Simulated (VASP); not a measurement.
Input of a VASP 6.6.1 run:

The input INCAR:

```
SYSTEM = SnS2
PREC     = Accurate       ! precision mode
ENCUT    = 520            ! plane-wave cutoff, eV
EDIFF    = 1E-8           ! SCF threshold, eV
ISMEAR   = -1             ! smearing method
SIGMA    = 0.05           ! smearing width, eV
LREAL    = .FALSE.        ! projectors in reciprocal space
LASPH    = .TRUE.         ! aspherical terms in the spheres
NELM     = 80             ! most SCF steps
ALGO     = Fast           ! electronic algorithm
ISIF     = 2              ! what is computed and relaxed
LWAVE    = .FALSE.        ! write WAVECAR
LCHARG   = .FALSE.        ! write CHGCAR
GGA      = PE             ! functional
LEFG     = .TRUE.       
NBANDS   = 20             ! bands
```

File KPOINTS:

```
Automatic mesh
0
G
  10 10 10
  0 0 0
```

Contents of POSCAR:

```
SnS2
1.0
    0.0000000000      3.2483010050      3.2483010050
    3.2483010050      0.0000000000      3.2483010050
    3.2483010050      3.2483010050      0.0000000000
Sn S
1 2
Direct
    0.0000000000      0.0000000000      0.0000000000
    0.2500000000      0.2500000000      0.2500000000
    0.7500000000      0.7500000000      0.7500000000
```

Potentials or basis: VASP PAW PBE potentials, release 64 (Sn_d, S).

Run with:

```console
$ cat potpaw_PBE.64/Sn_d/POTCAR potpaw_PBE.64/S/POTCAR > POTCAR
$ mpirun -np 1 vasp_std > vasp.out
```

Task: What does it give for the band gap on the k mesh?

Result: None (metal or under the smearing width).

Task: Predict the pressure.

Result: 0.0 GPa.

Electric field gradients, principal values (V/Å²):
```tsv
atom	Vxx	Vyy	Vzz
1 Sn	0.000	0.000	0.001
2 S	0.000	0.000	0.000
3 S	0.000	0.000	0.000
```

The VASP run behind this (3 atoms in its input) needed 57 s on one MPI rank of Intel Xeon Platinum 8488C (Sapphire Rapids). The host was shared with other jobs, which can slow a run.
